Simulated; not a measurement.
## BeSe: single run

input.yaml:

```yaml
crystal:
  lattice:
    - [0.0, 2.532811, 2.532811]
    - [2.532811, 0.0, 2.532811]
    - [2.532811, 2.532811, 0.0]
  atoms:
    - { symbol: Be, position: [0.0, 0.0, 0.0] }
    - { symbol: Se, position: [0.25, 0.25, 0.25] }
  symmetry: { tolerance: 0.0003 }
kpoints:
  mp_grid: { grid: [6, 6, 6], shift: [0, 0, 0] }
magnetization:
  spin_polarized: false
scf:
  occupations: { method: tetrahedron }
hamiltonian:
  pseudopotentials: { kind: paw }
  xc: pbe
basis:
  ecutwfc: 420
output:
  forces: true
  stress: true
  eigenvalues: true
```

Run with:

```bash
dft run input.yaml --threads 1 --pin off --max-ram 2560MiB --backend cpu --events-out ev --progress --plain --runs-dir out
```

Origin of the cell: a known structure type with other elements, at an estimated volume, so it need not be a known compound.

Output (shortened):

```
Warning: output.forces, output.stress, relax.cell or npt_langevin: where a Kohn–Sham band that disperses or a degenerate level is filled in part under the method tetrahedron, the forces or th […]
Pseudopotentials: kind: paw
Pseudopotential: Be, paw, valence charge 2, recommended cutoff 420 eV (normal), Be.paw
Pseudopotential: Se, paw, valence charge 16, recommended cutoff 420 eV (normal), Se.paw
Functional definition: PBE
  exchange = pbe_x(kappa = kappa, mu = beta*pi^2/3)
  correlation = pbe_c(beta = beta)
Crystal: 2 atoms, lattice volume = 32.497 Å³
Basis set: ecut = 420 eV, 609 PW (Γ), exchange–correlation on 48×48×48 points (8 copies of the dense FFT grid, shifted against one another)
Bands: 13, of which v1, the nominal top of the filled ones, is band 9 counted from 1 (8 counted from 0)
Symmetry: 24 space group operations
Space group: F-43m (ITA 216), of the structure as read, at distance tolerance 9.6e-4 Å
[… 5 lines left out …]
Initial density: superposition of atomic densities (neutral atoms: chi_scale 0, normalization atom), corrected by the library's trained network
Functional: x = pbe(κ = 0.804, μ = 0.219515), c = pbe(β = 0.066725)
SCF iter   1: F=—  HF=-5563.396319 eV  Δρ=4.92e-4  dr2=5.77e-5
SCF iter   2: F=—  HF=-5563.396277 eV  Δρ=4.13e-4  dr2=6.23e-5
SCF iter   3: F=—  HF=-5563.396268 eV  Δρ=1.85e-4  dr2=7.57e-6
SCF iter   4: F=—  HF=-5563.396281 eV  Δρ=6.47e-5  dr2=1.94e-6
SCF iter   5: F=—  HF=-5563.396280 eV  Δρ=2.96e-5  dr2=4.27e-7
SCF iter   6: F=-5563.396280 eV  HF=-5563.396280 eV  Δρ=1.11e-5  dr2=6.17e-8
SCF 1 converged in 6 iterations: F = -5563.396280 eV  dr2 = 6.17e-8
SCF converged after 6 iterations
Stability not checked: this state was not tested for a lower state beside it, because cold or Methfessel-Paxton smearing, or corrected tetrahedra, fill the levels in a way that the test cannot read (fill_not_monotonic; […]
Free energy (F): -5563.396280 eV
Harris-Foulkes:  -5563.396280 eV  (|F-HF|=6.40e-8)
Internal energy: -5563.396280 eV  (E = F + TS)
E sigma→0 (E₀):  -5563.396280 eV
Fermi energy:    7.595073 eV
--- Per-component energies (eV) ---
  E_band       = -374.324495
  E_kinetic    = 140.777906
  E_local      = -2478.077707  (includes V_loc(G=0)·N_el)
  E_nonlocal   = -591.946135
  E_hartree    = 1228.084179
  E_xc         = -124.753248
  E_vxc        = -120.066914  (∫ρ·V_xc dr)
  E_paw        = -1970.239964  (= ΣΔE_a)
  E_vpaw       = 218.831992  (= ΣTr[D̂ρ^β])
  E_aug_tail   = -0.000585  (compensation charges beyond the density's cutoff)
  E_ewald      = -1767.240725
  E_smearing   = -0.000000  (= −TS)
  Σ components = -5563.396280   (vs F -5563.396280, Δ=0.00e0)
--- Forces (eV/Å), atoms counted from 1 ---
  atom   1  Be     0.000000    -0.000000     0.000000
  atom   2  Se    -0.000000    -0.000000    -0.000000
  max |Σ_I F_I| component: 3.97e-16 eV/Å
--- Stress (GPa, compression-positive) ---
        5.655902      -0.000000      -0.000000
        0.000000       5.655902       0.000000
       -0.000000       0.000000       5.655902
  P = ⅓ Tr σ = 5.6559 GPa (56.559 kbar)
```

Caveats: forces and stress under tetrahedra may miss the slope of the energy.

The run took 0.74 s of wall time on 1 CPU thread(s) of a shared host, from the program's own first density.
